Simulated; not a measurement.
# Si and Ge on the sites of diamond: ordering energies of Si2Ge3

Level of theory: DFT PBE, scalar-relativistic, plane waves, PAW. All cells share a 420 eV cutoff and Γ-centred k meshes spaced about 0.3 Å⁻¹ or finer (0.25 for metals, 2π included). No spin polarisation.

Temperature and zero-point effects are left out. Each row is a relaxed arrangement of Si and Ge on shared sites of the diamond type. The column n gives the unlike atoms among the 4 nearest shared sites, averaged over those sites; energies count from the lowest row.

```
row     space group    source  atoms  n (of 4)  V (Å³/atom)  gap on mesh (eV)  ΔE (meV/atom)
  1  R-3m (No. 166)  invented     10      0.40        22.38              0.32            3.5
  2   Imma (No. 74)  invented     10      0.80        22.36              0.29            0.0
  3  R-3m (No. 166)  invented     10      0.80        22.35              0.27              ?
  4    I-4 (No. 82)  invented     10      3.20        22.30              0.61            6.1
```

The cell of row 3:

```
Si Ge
1.0
     1.99129    1.14967   16.27267
    -1.99129    1.14967   16.27267
     0.00000   -2.29935   16.27267
Si Ge
4 6
Direct
  0.57378 0.57378 0.57378
  0.22527 0.22527 0.22527
  0.42622 0.42622 0.42622
  0.77473 0.77473 0.77473
  0.17556 0.17556 0.17556
  0.82444 0.82444 0.82444
  0.97459 0.97459 0.97459
  0.62354 0.62354 0.62354
  0.02541 0.02541 0.02541
  0.37646 0.37646 0.37646
```

Problem. Take rows 1 and 4 to fix a model with nearest pairs alone, and estimate the missing value.

Solution. The slope is (6.1 − 3.5)/(3.20 − 0.40) = 0.929 meV/atom for each unlike neighbour. At n = 0.80 that gives 3.5 + (0.929) × (0.80 − 0.40) = 3.9 meV/atom. The computed value is 5.3 meV/atom, so the model is off by -1.4. Nearest pairs aren't enough here: farther pairs and the strain of relaxing around atoms of unlike size count too.

Kohn–Sham gaps at this level usually fall short of measured ones. Only small cells were tried; in real samples the shared sites are often disordered. Some structure types and database cells were kept out of the candidates from the start, so a known form may be missing.

Run times: 8 of the runs behind this (PBE cell relaxation; inputs of 10 atoms) took 24 s to 6.7 min of wall time each (median 83 s), on one thread of Intel Xeon 6975P-C (Granite Rapids). Launch command: `dft run input.yaml --threads 1 --pin off --max-ram 2560MiB --backend cpu --events-out ev --progress --plain --runs-dir out`. The hosts were shared, so the times are rough. The program was a development build.
